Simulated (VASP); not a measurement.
# MoS2 in VASP: single point with LDA

Aim: the single point of MoS2 with LDA.

All numbers are computed with VASP 6.6.1; they aren't measurements. Logs are shortened: lines on timing, memory, paths and dates and some standing lists are left out, and cuts for length are marked.

## Step 1: The slab as given

The cell holds a slab with vacuum, 6 atoms: a = 3.160 Å, b = 3.160 Å, c = 30.000 Å, α = 90.00°, β = 90.00°, γ = 120.00°.

## Step 2: Single point, LDA

INCAR reads:

```
SYSTEM = MoS2
PREC = Accurate ; ENCUT = 520
EDIFF = 1E-6 ; ISMEAR = -1
SIGMA = 0.02 ; LREAL = .FALSE.
LASPH = .TRUE. ; NELM = 60
ALGO = Fast ; ISIF = 2
LWAVE = .FALSE. ; LCHARG = .TRUE.
GGA = CA ; LELF = .TRUE.
LVHAR = .TRUE. ; NBANDS = 35
```

KPOINTS reads:

```
Automatic mesh
0
G
  30 30 1
  0 0 0
```

POSCAR reads:

```
MoS2
1.0
    3.1600000000      0.0000000000      0.0000000000
   -1.5800000000      2.7366402760      0.0000000000
    0.0000000000      0.0000000000     30.0000000000
Mo S
2 4
Direct
    0.3333333333      0.6666666667      0.3975000000
    0.6666666667      0.3333333333      0.6025000000
    0.6666666667      0.3333333333      0.4496666667
    0.6666666667      0.3333333333      0.3453333333
    0.3333333333      0.6666666667      0.6546666667
    0.3333333333      0.6666666667      0.5503333333
```

Potentials or basis: VASP PAW LDA potentials, release 64 (Mo_sv, S).

Launch:

```sh
> cat potpaw_LDA.64/Mo_sv/POTCAR potpaw_LDA.64/S/POTCAR > POTCAR
> mpirun -np 1 vasp_std > vasp.out
```

OUTCAR:

```text
SYSTEM = MoS2
   PREC = Accurate
   ENCUT = 520
   EDIFF = 1E-6
   ISMEAR = -1
   LREAL = .FALSE.
   LASPH = .TRUE.
   NELM = 60
   ISIF = 2
   GGA = CA

 ion  position               nearest neighbor table
   1  0.333  0.667  0.398-   3 2.40   4 2.40   3 2.40   4 2.40   3 2.40   4 2.40
   2  0.667  0.333  0.602-   6 2.40   5 2.40   6 2.40   5 2.40   6 2.40   5 2.40
   3  0.667  0.333  0.450-   1 2.40   1 2.40   1 2.40
   4  0.667  0.333  0.345-   1 2.40   1 2.40   1 2.40
   5  0.333  0.667  0.655-   2 2.40   2 2.40   2 2.40
   6  0.333  0.667  0.550-   2 2.40   2 2.40   2 2.40

  LATTYP: Found a hexagonal cell.
 ALAT       =     3.1600000000
 C/A-ratio  =     9.4936708861

  Lattice vectors:

 A1 = (   3.1600000000,   0.0000000000,   0.0000000000)
 A2 = (  -1.5800000000,   2.7366402760,   0.0000000000)
 A3 = (   0.0000000000,   0.0000000000,  30.0000000000)

Analysis of symmetry for initial positions (statically):
=====================================================================
 Subroutine PRICEL returns:
 Original cell was already a primitive cell.

 Routine SETGRP: Setting up the symmetry group for a
 hexagonal supercell.

 Subroutine GETGRP returns: Found 12 space group operations
 (whereof 12 operations were pure point group operations)
 out of a pool of 24 trial point group operations.

The static configuration has the point symmetry D_3d.

Analysis of symmetry for dynamics (positions and initial velocities):
=====================================================================
 Subroutine PRICEL returns:
 Original cell was already a primitive cell.

 Routine SETGRP: Setting up the symmetry group for a
 hexagonal supercell.

 Subroutine GETGRP returns: Found 12 space group operations
 (whereof 12 operations were pure point group operations)
 out of a pool of 24 trial point group operations.

The dynamic configuration has the point symmetry D_3d.

 Subroutine INISYM returns: Found 12 space group operations
 (whereof 12 operations are pure point group operations),
 and found     1 'primitive' translations

----------------------------------------------------------------------------------------

                                     Primitive cell

  volume of cell :     259.4335

  direct lattice vectors                    reciprocal lattice vectors
     3.160000000  0.000000000  0.000000000     0.316455696  0.182705781  0.000000000
    -1.580000000  2.736640276  0.000000000     0.000000000  0.365411563  0.000000000
     0.000000000  0.000000000 30.000000000     0.000000000  0.000000000  0.033333333

  length of vectors
     3.160000000  3.160000000 30.000000000     0.365411563  0.365411563  0.033333333

  position of ions in fractional coordinates (direct lattice)
     0.333333333  0.666666667  0.397500000
     0.666666667  0.333333333  0.602500000
     0.666666667  0.333333333  0.449666667
     0.666666667  0.333333333  0.345333333
     0.333333333  0.666666667  0.654666667
     0.333333333  0.666666667  0.550333333

  ion indices of the primitive-cell ions
   primitive index   ion index
                 1           1
                 2           2
                 3           3
                 4           4
                 5           5
                 6           6

----------------------------------------------------------------------------------------

 KPOINTS: Automatic mesh

Automatic generation of k-mesh.
 Grid dimensions read from file:
 generate k-points for:   30   30    1

 Generating k-lattice:

  Cartesian coordinates                     Fractional coordinates (reciprocal lattice)
     0.010548523  0.006090193  0.000000000     0.033333333  0.000000000  0.000000000
     0.000000000  0.012180385  0.000000000     0.000000000  0.033333333  0.000000000
     0.000000000  0.000000000  0.033333333     0.000000000  0.000000000  1.000000000

  Length of vectors
     0.012180385  0.012180385  0.033333333

  Shift w.r.t. Gamma in fractional coordinates (k-lattice)
     0.000000000  0.000000000  0.000000000

 Subroutine IBZKPT returns following result:
 ===========================================

 Found     91 irreducible k-points:

 Following reciprocal coordinates:
            Coordinates               Weight
  0.000000  0.000000  0.000000      1.000000
  0.033333  0.000000  0.000000      6.000000
  0.066667  0.000000  0.000000      6.000000
  0.100000  0.000000  0.000000      6.000000
  0.133333  0.000000  0.000000      6.000000
  0.166667  0.000000  0.000000      6.000000
[... 16 lines left out ...]
  0.233333  0.033333  0.000000     12.000000
  0.266667  0.033333  0.000000     12.000000
 [... further k-points ...]
   k-points           NKPTS =     91   k-points in BZ     NKDIM =     91   number of bands    NBANDS=     35
   number of dos      NEDOS =    301   number of ions     NIONS =      6
   total plane-waves  NPLWV = 129024
   dimension x,y,z NGX =    24 NGY =   24 NGZ =  224
   dimension x,y,z NGXF=    48 NGYF=   48 NGZF=  448
   ions per type =               2   4
   NGX,Y,Z   is equivalent  to a cutoff of  12.63, 12.63, 12.41 a.u.
   NGXF,Y,Z  is equivalent  to a cutoff of  25.25, 25.25, 24.83 a.u.
 SYSTEM =  MoS2
   PREC   = accura    normal or accurate (medium, high low for compatibility)
   ISTART =      0    job   : 0-new  1-cont  2-samecut
   ICHARG =      2    charge: 1-file 2-atom 10-const
   ISPIN  =      1    spin polarized calculation?
   LNONCOLLINEAR =      F non collinear calculations
   LSORBIT =      F    spin-orbit coupling
   LASPH  =      T    aspherical Exc in radial PAW
   ENCUT  =  520.0 eV  38.22 Ry    6.18 a.u.   5.88  5.88 55.78*2*pi/ulx,y,z
   NELM   =     60;   NELMIN=  2; NELMDL= -5     # of ELM steps
   EDIFF  = 0.1E-05   stopping-criterion for ELM
   LREAL  =      F    real-space projection
   EDIFFG = 0.1E-04   stopping-criterion for IOM
   NSW    =      0    number of steps for IOM
   IBRION =     -1    ionic relax: 0-MD 1-quasi-New 2-CG
   NFREE  =      0    steps in history (QN), initial steepest desc. (CG)
   ISIF   =      2    stress and relaxation
   ISYM   =      2    0-nonsym 1-usesym 2-fastsym
   POTIM  = 0.5000    time-step for ionic-motion
   TEBEG  =    0.0;   TEEND  =   0.0 temperature during run
   PSTRESS=    0.0 pullay stress
   NELECT =      52.0000    total number of electrons
   NUPDOWN=      -1.0000    fix difference up-down
   EMIN   =  10.00;   EMAX   =-10.00  energy-range for DOS
   EFERMI =   0.00;   METHOD = LEGACY
   ISMEAR =    -1;   SIGMA  =   0.02  broadening in eV -4-tet -1-fermi 0-gaus
   EFERMI_NEDOS =   21; number of points for ismear=-14 and -15
   IALGO  =     68    algorithm
   IMIX   =      4    mixing-type and parameters
     AMIX     =   0.40;   BMIX     =  1.00
     AMIX_MAG =   1.60;   BMIX_MAG =  1.00
  volume/ion in A,a.u.               =      43.24       291.79
  Fermi-wavevector in a.u.,A,eV,Ry     =   0.958077  1.810504 12.488955  0.917912
  Thomas-Fermi vector in A             =   2.087153
   LORBIT       =      0    0 simple, 1 ext, 2 COOP (PROOUT), +10 PAW based schemes
   GGA     = CA    functional components
   LHFCALC =     F    Hartree Fock is set to
   AEXX    =    0.0000 exact exchange contribution
   IVDW    =     0    specifies the selected vdW correction
   LEPSILON=     F    determine dielectric tensor
   LRPA    =     F    only Hartree local field effects (RPA)
 non-spin polarized calculation
 RMM-DIIS sequential band-by-band and
  energy-cutoff  :      520.00
  volume of cell :      259.43
 maximum number of plane-waves:      7032
 NGX is ok and might be reduce to    24
   NGX = 11   NGY = 11   NGZ =111

 number of electron      52.0000003 magnetization

 Free energy of the ion-electron system (eV)
  ---------------------------------------------------
  ext. energy  EPLUGINS =         0.00000000
  ---------------------------------------------------
  free energy    TOTEN  =       -48.79494540 eV

  energy without entropy =      -48.79494540  energy(sigma->0) =      -48.79494540

 E-fermi :  -0.0270     XC(G=0):  -4.9325

 val. band max:       -0.3922904259   @ k =   0.0000   0.0000   0.0000
 cond. band min:       0.8357346634   @ k =   0.1667   0.1667   0.0000
 fundamental gap:      1.2280250894
 Fermi energy:        -0.0270001814

 k-point     1 :       0.0000    0.0000    0.0000
  band No.  band energies     occupation
      1     -61.3274      2.00000
      2     -61.3274      2.00000
      3     -35.6862      2.00000
      4     -35.6862      2.00000
      5     -35.4389      2.00000
      6     -35.4389      2.00000
[... 27 lines left out ...]
     34       2.2619      0.00000
     35       5.2868      0.00000

 k-point     2 :       0.0333    0.0000    0.0000
  band No.  band energies     occupation
      1     -61.3269      2.00000
      2     -61.3269      2.00000
      3     -35.6853      2.00000
      4     -35.6853      2.00000
      5     -35.4434      2.00000
      6     -35.4434      2.00000
[... 27 lines left out ...]
     34       2.2431      0.00000
     35       5.0824      0.00000

 k-point     3 :       0.0667    0.0000    0.0000
  band No.  band energies     occupation
      1     -61.3255      2.00000
      2     -61.3255      2.00000
      3     -35.6827      2.00000
      4     -35.6826      2.00000
      5     -35.4570      2.00000
      6     -35.4570      2.00000
[... 27 lines left out ...]
     34       2.1912      0.00000
     35       5.0197      0.00000
[... 723 lines left out ...]
 k-point    23 :       0.2333    0.0333    0.0000
  band No.  band energies     occupation
      1     -61.3059      2.00000
      2     -61.3059      2.00000
      3     -35.6466      2.00000
      4     -35.6466      2.00000
      5     -35.6447      2.00000
      6     -35.6446      2.00000
[... 27 lines left out ...]
     34       3.0979      0.00000
     35       5.9956      0.00000

 k-point    24 :       0.2667    0.0333    0.0000
  band No.  band energies     occupation
      1     -61.3015      2.00000
      2     -61.3015      2.00000
      3     -35.6883      2.00000
      4     -35.6883      2.00000
      5     -35.6361      2.00000
      6     -35.6361      2.00000
[... 27 lines left out ...]
     34       3.2488      0.00000
     35       6.2444      0.00000

 [... further k-points ...]

------------------------ aborting loop because EDIFF is reached ----------------------------------------

  FORCE on cell =-STRESS in cart. coord.  units (eV):
  Direction    XX          YY          ZZ          XY          YZ          ZX
  --------------------------------------------------------------------------------------
  -------------------------------------------------------------------------------------
  Total       -3.2619221     -3.2619221     -3.1088318      0.0000000     -0.0000000     -0.0000000
  in kB      -20.1445755    -20.1445755    -19.1991389      0.0000000     -0.0000000     -0.0000000
  external PRESSURE =     -19.8294300 kB  Pullay stress =       0.0000000 kB

 VOLUME and BASIS-vectors are now :
 -----------------------------------------------------------------------------
  energy-cutoff  :      520.00
  volume of cell :      259.43
      direct lattice vectors                 reciprocal lattice vectors
     3.160000000  0.000000000  0.000000000     0.316455696  0.182705781  0.000000000
    -1.580000000  2.736640276  0.000000000     0.000000000  0.365411563  0.000000000
     0.000000000  0.000000000 30.000000000     0.000000000  0.000000000  0.033333333

 POSITION                                       TOTAL-FORCE (eV/Angst)
 -----------------------------------------------------------------------------------
     -0.00000      1.82443     11.92500         0.000000      0.000000     -0.034810
      1.58000      0.91221     18.07500        -0.000000     -0.000000      0.034810
      1.58000      0.91221     13.49000        -0.000000      0.000000     -0.406161
      1.58000      0.91221     10.36000        -0.000000      0.000000      0.484613
     -0.00000      1.82443     19.64000         0.000000     -0.000000     -0.484613
     -0.00000      1.82443     16.51000        -0.000000     -0.000000      0.406161
 -----------------------------------------------------------------------------------
    total drift:                               -0.000000      0.000000     -0.000000

  FREE ENERGIE OF THE ION-ELECTRON SYSTEM (eV)
  ---------------------------------------------------
  free  energy   TOTEN  =       -48.7949453981 eV

  energy  without entropy=      -48.7949453981  energy(sigma->0) =      -48.79494540
```

Run time: 12 min. Hardware: 1 thread of AMD EPYC 9R45 (Zen 5), shared host; peak memory 0.7 GiB.

What came out:

| Item | Value |
| --- | --- |
| Free energy | -48.7949 eV |
| Largest force | 0.485 eV/Å |
| Band gap on the k mesh | 1.23 eV, indirect (least direct gap 1.72 eV) |

Forces in eV/Å, atoms in the order of the input:
```
Mo   0.000  0.000 -0.035
Mo   0.000  0.000  0.035
S    0.000  0.000 -0.406
S    0.000  0.000  0.485
S    0.000  0.000 -0.485
S    0.000  0.000  0.406
```

Levels at points of the mesh, in eV from the valence-band top:
| k point | band 22 | band 23 | band 24 | band 25 | band 26 | band 27 | band 28 | band 29 | band 30 | band 31 |
| --- | --- | --- | --- | --- | --- | --- | --- | --- | --- | --- |
| (0.00, 0.00, 0.00) | -1.91 | -1.91 | -1.75 | -0.72 | 0.00 | 2.34 | 2.34 | 2.36 | 2.36 | 2.57 |
| (0.50, 0.00, 0.00) | -2.31 | -1.42 | -1.31 | -1.14 | -1.08 | 1.85 | 1.87 | 2.29 | 2.43 | 3.19 |

As with any semilocal functional, this LDA gap is likely too small.
